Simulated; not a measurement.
input.yaml

```yaml
crystal:
  lattice:
    - [3.0034363041, 0.0, 0.0]
    - [-1.501718152, 2.601052138, 0.0]
    - [0.0, 0.0, 5.8756178859]
  atoms:
    - { symbol: Cd, position: [0.3333333333, 0.6666666667, 0.25] }
    - { symbol: Cd, position: [0.6666666667, 0.3333333333, 0.75] }
hamiltonian:
  xc: pbesol
  pseudopotentials:
    kind: paw
    paw:
      Cd: "pseudopotentials/Cd.paw"
basis:
  ecutwfc: 420
  fft_grid_basis: typed
kpoints:
  mp_grid: { grid: [20, 20, 9], shift: [0, 0, 0] }
magnetization:
  spin_polarized: false
scf:
  occupations: { method: fermi_dirac, width: 0.1 }
output:
  stress: true
```

Output

```
Warning: the record states the generating functional pbe (its physics header spells it `PBE`), which answers neither for hamiltonian.xc's functional nor for the pbesol family's — results may be inconsistent (PPs are generated against a specific XC)
Engine: dft, aarch64-unknown-linux-gnu
Pseudopotentials: kind: paw
Pseudopotential: Cd, paw, valence charge 20, recommended cutoff 420 eV (normal) 
Functional definition: PBEsol
  exchange = pbesol_x
  correlation = pbesol_c
Crystal: 2 atoms, lattice volume = 45.901 Å³
Basis set: ecut = 420 eV, 859 PW (Γ)
Bands: 24, of which v1, the nominal top of the filled ones, is band 20 counted from 1 (19 counted from 0)
Symmetry: 24 space group operations
Space group: P63/mmc (ITA 194), of the structure as read, at distance tolerance 3.6e-5 Å
k-points: 220 of 3600
Non-local potential: Cd, projectors of the file, l = 0: 3, l = 1: 2, l = 2: 2, l = 3: 1
PAW form: soft (Blöchl's): semilocal exchange-correlation on the pseudo side does not see the compensation charge
PAW frozen core: Cd, regenerated for the run's functional, and the local potential with it (the file was generated under x = pbe(κ = 0.804, μ = 0.2195149727645171), c = pbe(β = 0.06672455060314922))
PAW one-centre angular grid: Cd, 590 points (default); XC on 64 Gauss nodes
Initial density: superposition of atomic densities (neutral atoms: chi_scale 0, normalization atom), corrected by the library's trained network
Initial wavefunctions: pseudopotential atomic-orbital guess
Functional: x = pbesol(κ = 0.804, μ = 0.12345679012345678), c = pbesol(β = 0.046)
SCF iter   1: F=—  HF=-16368.084791 eV  |F-HF|=—  |Δ(HF+E_count)|=         —  Δρ=5.49e-3  dr2=1.27e-2  ethr=1.77e-3  ⟨swp⟩=5.6  Hψ=20170  notcnv=0
SCF iter   2: F=—  HF=-16368.081461 eV  |F-HF|=—  |Δ(HF+E_count)|=   3.33e-3  Δρ=1.68e-3  dr2=1.68e-3  ethr=3.18e-5  ⟨swp⟩=2.5  Hψ=10142  notcnv=0
SCF iter   3: F=—  HF=-16368.080924 eV  |F-HF|=—  |Δ(HF+E_count)|=   5.37e-4  Δρ=6.56e-4  dr2=2.33e-4  ethr=4.19e-6  ⟨swp⟩=2.0  Hψ=7005  notcnv=0
SCF iter   4: F=—  HF=-16368.080854 eV  |F-HF|=—  |Δ(HF+E_count)|=   6.99e-5  Δρ=1.56e-4  dr2=1.13e-5  ethr=5.83e-7  ⟨swp⟩=2.2  Hψ=7707  notcnv=0
SCF iter   5: F=—  HF=-16368.080841 eV  |F-HF|=—  |Δ(HF+E_count)|=   1.33e-5  Δρ=3.74e-5  dr2=6.20e-7  ethr=2.83e-8  ⟨swp⟩=2.7  Hψ=7943  notcnv=0
SCF iter   6: F=-16368.080841 eV  HF=-16368.080841 eV  |F-HF|=3.67e-9  |Δ(HF+E_count)|=   7.04e-8  Δρ=5.18e-6  dr2=1.38e-8  ethr=2.50e-10  ⟨swp⟩=4.0  Hψ=17704  notcnv=0
SCF 1 converged in 6 iterations: F = -16368.080841 eV  dr2 = 1.38e-8
SCF converged after 6 iterations
Free energy (F): -16368.080841 eV
Harris-Foulkes:  -16368.080841 eV  (|F-HF|=3.67e-9)
Internal energy: -16368.062517 eV  (E = F + TS)
E sigma→0 (E₀):  -16368.071679 eV
Entropy (-TS):   -0.018323 eV (-9.162 meV/atom)
Fermi energy:    13.399848 eV
--- Per-component energies (eV) ---
  E_band       = -833.595788
  E_kinetic    = 1008.621760
  E_local      = -6105.284163  (includes V_loc(G=0)·N_el)
  E_nonlocal   = 70.511059
  E_hartree    = 2855.308457
  E_xc         = -350.970871
  E_vxc        = -442.148970  (∫ρ·V_xc dr)
  E_paw        = -8025.441829  (= ΣΔE_a)
  E_vpaw       = -1075.905278  (= ΣTr[D̂ρ^β])
  E_aug_tail   = 0.000025  (compensation charges beyond the density's cutoff)
  E_ewald      = -5821.490874
  E_core_change = 0.683919  (= ΣΔE_core)
  E_smearing   = -0.018323  (= −TS)
  E_closure    = -0.000000  (closes the sum)
  Σ components = -16368.080841   (vs F -16368.080841, Δ=0.00e0)
--- Stress (GPa, compression-positive) ---
       -4.049034      -0.000000       0.000000
       -0.000000      -4.049034       0.000000
        0.000000       0.000000      -3.023806
  P = ⅓ Tr σ = -3.7073 GPa (-37.073 kbar)
```

Timing: a run of the PBEsol equation of state behind this (2 atoms in its input) took 4.1 s of wall time on 4 threads (processor not recorded). The program was a development build.
